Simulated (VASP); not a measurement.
**K2Se (strained antifluorite): a PBE single-point calculation in VASP**

INCAR

```
ISIF = 2
LCHARG = .FALSE.
ENCUT = 520
NSW = 0
SIGMA = 0.02
PREC = Accurate
ISMEAR = -1
LASPH = .TRUE.
EDIFF = 1E-7
GGA = PE
NELM = 120
NBANDS = 19
IBRION = -1
LREAL = .FALSE.
LWAVE = .FALSE.
```

KPOINTS

```
KPOINTS created by Atomic Simulation Environment
0
Gamma
6 6 6
0 0 0
```

KPOINTS_OPT

```
special points
7
Reciprocal
0.0000000000 0.0000000000 0.0000000000 1
0.5000000000 0.0000000000 0.5000000000 1
0.6250000000 0.2500000000 0.6250000000 1
0.3750000000 0.3750000000 0.7500000000 1
0.5000000000 0.5000000000 0.5000000000 1
0.5000000000 0.2500000000 0.7500000000 1
0.0000000000 0.4166670000 -0.4166670000 1
```

POSCAR

```
Se K
 1.0000000000000000
     0.0000000000000000    3.8981060132000001    3.8981060132000001
     3.8981060132000001    0.0000000000000000    3.8981060132000001
     3.8981060132000001    3.8981060132000001    0.0000000000000000
 Se  K
   1   2
Cartesian
  0.0000000000000000  0.0000000000000000  0.0000000000000000
  1.9490530066000000  1.9490530066000000  1.9490530066000000
  5.8471590198000012  5.8471590198000012  5.8471590198000012
```

VASP ran with the recommended PBE PAW datasets (24 valence electrons in the cell).

Command

```
mpirun -np 1 vasp_std
```

From OUTCAR

```
k-points           NKPTS =     16   k-points in BZ     NKDIM =     16   number of bands    NBANDS=     19

   NELECT =      24.0000    total number of electrons

   dimension x,y,z NGX =    42 NGY =   42 NGZ =   42
   dimension x,y,z NGXF=    84 NGYF=   84 NGZF=   84

  energy-cutoff  :      520.00
  volume of cell :      118.47
      direct lattice vectors                 reciprocal lattice vectors
     0.000000000  3.898106013  3.898106013    -0.128267420  0.128267420  0.128267420
     3.898106013  0.000000000  3.898106013     0.128267420 -0.128267420  0.128267420
     3.898106013  3.898106013  0.000000000     0.128267420  0.128267420 -0.128267420

 k-points in reciprocal lattice and weights: KPOINTS created by Atomic Simulation Env
   0.00000000  0.00000000  0.00000000       0.005
   0.16666667  0.00000000  0.00000000       0.037
   0.33333333  0.00000000  0.00000000       0.037
   0.50000000  0.00000000  0.00000000       0.019
   0.16666667  0.16666667  0.00000000       0.028
   0.33333333  0.16666667  0.00000000       0.111
   0.50000000  0.16666667  0.00000000       0.111
  -0.33333333  0.16666667  0.00000000       0.111
   ...

 E-fermi :  -0.2650

 k-point     1 :       0.0000    0.0000    0.0000
  band No.  band energies     occupation
      1     -30.2076      2.00000
      2     -30.1628      2.00000
      3     -13.7699      2.00000
      4     -13.7699      2.00000
      5     -13.7699      2.00000
      6     -13.6147      2.00000
      7     -13.6147      2.00000
      8     -13.6147      2.00000
      9     -10.7606      2.00000
     10      -0.8725      2.00000
     11      -0.8725      2.00000
     12      -0.8725      2.00000
     13       1.2764      0.00000
     14       4.5301      0.00000
     15       4.5301      0.00000
     16       6.4062      0.00000
     17       6.4062      0.00000
     18       6.4062      0.00000
     19       6.7563      0.00000

 k-point     2 :       0.1667    0.0000    0.0000
  band No.  band energies     occupation
      1     -30.2045      2.00000
      2     -30.1657      2.00000
      3     -13.7654      2.00000
      4     -13.7607      2.00000
      5     -13.7607      2.00000
      6     -13.6409      2.00000
      7     -13.6261      2.00000
      8     -13.6261      2.00000
      9     -10.7262      2.00000
     10      -1.0811      2.00000
     11      -0.8518      2.00000
     12      -0.8518      2.00000
     13       1.8156      0.00000
     14       4.5353      0.00000
     15       4.5353      0.00000
     16       5.8147      0.00000
     17       6.3054      0.00000
     18       6.5221      0.00000
     19       6.5227      0.00000

 k-point     3 :       0.3333    0.0000    0.0000
  band No.  band energies     occupation
      1     -30.1961      2.00000
      2     -30.1737      2.00000
      3     -13.7591      2.00000
      4     -13.7345      2.00000
      5     -13.7345      2.00000
      6     -13.6884      2.00000
      7     -13.6566      2.00000
      8     -13.6566      2.00000
      9     -10.6601      2.00000
     10      -1.3260      2.00000
     11      -0.8106      2.00000
     12      -0.8106      2.00000
     13       2.8059      0.00000
     14       4.6148      0.00000
     15       4.6148      0.00000
     16       4.7094      0.00000
     17       6.1515      0.00000
     18       6.4109      0.00000
     19       6.4109      0.00000

 k-point     4 :       0.5000    0.0000    0.0000
  band No.  band energies     occupation
      1     -30.1848      2.00000
      2     -30.1848      2.00000
      3     -13.7601      2.00000
      4     -13.7071      2.00000
      5     -13.6999      2.00000
      6     -13.6999      2.00000
      7     -13.6934      2.00000
      8     -13.6934      2.00000
      9     -10.6284      2.00000
     10      -1.4028      2.00000
     11      -0.7902      2.00000
     12      -0.7902      2.00000
     13       3.5544      0.00000
     14       3.8352      0.00000
     15       4.6935      0.00000
     16       4.6935      0.00000
     17       6.4451      0.00000
     18       6.4465      0.00000
     19       6.5122      0.00000

 k-point     5 :       0.1667    0.1667    0.0000
  band No.  band energies     occupation
      1     -30.2037      2.00000
      2     -30.1664      2.00000
      3     -13.7795      2.00000
      4     -13.7795      2.00000
      5     -13.7213      2.00000
      6     -13.6894      2.00000
      7     -13.6088      2.00000
      8     -13.6088      2.00000
      9     -10.7154      2.00000
     10      -1.1347      2.00000
     11      -0.8463      2.00000
     12      -0.8463      2.00000
     13       1.9842      0.00000
     14       4.2378      0.00000
     15       4.7234      0.00000
     16       5.8028      0.00000
     17       6.3141      0.00000
     18       6.3558      0.00000
     19       6.3558      0.00000

 k-point     6 :       0.3333    0.1667    0.0000
  band No.  band energies     occupation
      1     -30.1978      2.00000
      2     -30.1720      2.00000
      3     -13.7875      2.00000
      4     -13.7767      2.00000
      5     -13.7502      2.00000
      6     -13.6760      2.00000
      7     -13.6206      2.00000
      8     -13.6156      2.00000
      9     -10.6616      2.00000
     10      -1.3018      2.00000
     11      -0.8478      2.00000
     12      -0.8134      2.00000
     13       2.7529      0.00000
     14       4.0459      0.00000
     15       4.8796      0.00000
     16       5.1389      0.00000
     17       5.8616      0.00000
     18       6.3524      0.00000
     19       6.6993      0.00000

 k-point     7 :       0.5000    0.1667    0.0000
  band No.  band energies     occupation
      1     -30.1885      2.00000
      2     -30.1810      2.00000
      3     -13.8136      2.00000
      4     -13.7600      2.00000
      5     -13.7515      2.00000
      6     -13.6547      2.00000
      7     -13.6432      2.00000
      8     -13.6343      2.00000
      9     -10.6201      2.00000
     10      -1.3382      2.00000
     11      -0.9012      2.00000
     12      -0.7863      2.00000
     13       3.3012      0.00000
     14       3.9537      0.00000
     15       4.8390      0.00000
     16       4.9226      0.00000
     17       6.0126      0.00000
     18       6.0949      0.00000
     19       6.8206      0.00000

 k-point     8 :      -0.3333    0.1667    0.0000
  band No.  band energies     occupation
      1     -30.1912      2.00000
      2     -30.1783      2.00000
      3     -13.8156      2.00000
      4     -13.7398      2.00000
      5     -13.7099      2.00000
      6     -13.6943      2.00000
      7     -13.6833      2.00000
      8     -13.6074      2.00000
      9     -10.6301      2.00000
     10      -1.3063      2.00000
     11      -0.9194      2.00000
     12      -0.7916      2.00000
     13       3.2296      0.00000
     14       4.0330      0.00000
     15       4.7027      0.00000
     16       5.0432      0.00000
     17       5.9593      0.00000
     18       6.0128      0.00000
     19       6.6576      0.00000

 k-point     9 :      -0.1667    0.1667    0.0000
  band No.  band energies     occupation
      1     -30.1999      2.00000
      2     -30.1700      2.00000
      3     -13.7940      2.00000
      4     -13.7336      2.00000
      5     -13.7259      2.00000
      6     -13.6922      2.00000
      7     -13.6634      2.00000
      8     -13.6032      2.00000
      9     -10.6823      2.00000
     10      -1.2250      2.00000
     11      -0.8715      2.00000
     12      -0.8242      2.00000
     13       2.4756      0.00000
     14       4.4149      0.00000
     15       4.4929      0.00000
     16       5.6746      0.00000
     17       5.6753      0.00000
     18       6.2719      0.00000
     19       6.4769      0.00000

 k-point    10 :       0.3333    0.3333    0.0000
  band No.  band energies     occupation
      1     -30.1959      2.00000
      2     -30.1736      2.00000
      3     -13.8311      2.00000
      4     -13.7983      2.00000
      5     -13.7983      2.00000
      6     -13.6222      2.00000
      7     -13.5971      2.00000
      8     -13.5971      2.00000
      9     -10.6324      2.00000
     10      -1.4109      2.00000
     11      -0.7969      2.00000
     12      -0.7969      2.00000
     13       2.8129      0.00000
     14       4.1657      0.00000
     15       4.5656      0.00000
     16       5.2183      0.00000
     17       6.3298      0.00000
     18       6.3298      0.00000
     19       6.7477      0.00000

 ...

  Total       -0.1931428     -0.1931428     -0.1931428      0.0000000      0.0000000     -0.0000000
  in kB       -2.6121510     -2.6121510     -2.6121510      0.0000000      0.0000000     -0.0000000
  external PRESSURE =      -2.6121510 kB  Pullay stress =       0.0000000 kB

 POSITION                                       TOTAL-FORCE (eV/Angst)
 -----------------------------------------------------------------------------------
      0.00000      0.00000      0.00000        -0.000000     -0.000000     -0.000000
      1.94905      1.94905      1.94905        -0.000000     -0.000000      0.000000
      5.84716      5.84716      5.84716         0.000000      0.000000     -0.000000
 -----------------------------------------------------------------------------------
    total drift:                               -0.000000     -0.000000     -0.000000

  FREE ENERGIE OF THE ION-ELECTRON SYSTEM (eV)
  ---------------------------------------------------
  free  energy   TOTEN  =        -8.9160873742 eV

  energy  without entropy=       -8.9160873742  energy(sigma->0) =       -8.91608737
```

```yaml
gap_between_bands_v_and_c: 2.05 eV
least_direct_gap: 2.15 eV
pressure: -0.3 GPa
```

Band v is the last that the valence electrons fill when counted band by band, and c is the next.

The run took about 54 s on one core of a shared host (Intel Xeon Platinum 8488C) and held 0.28 GiB at most.
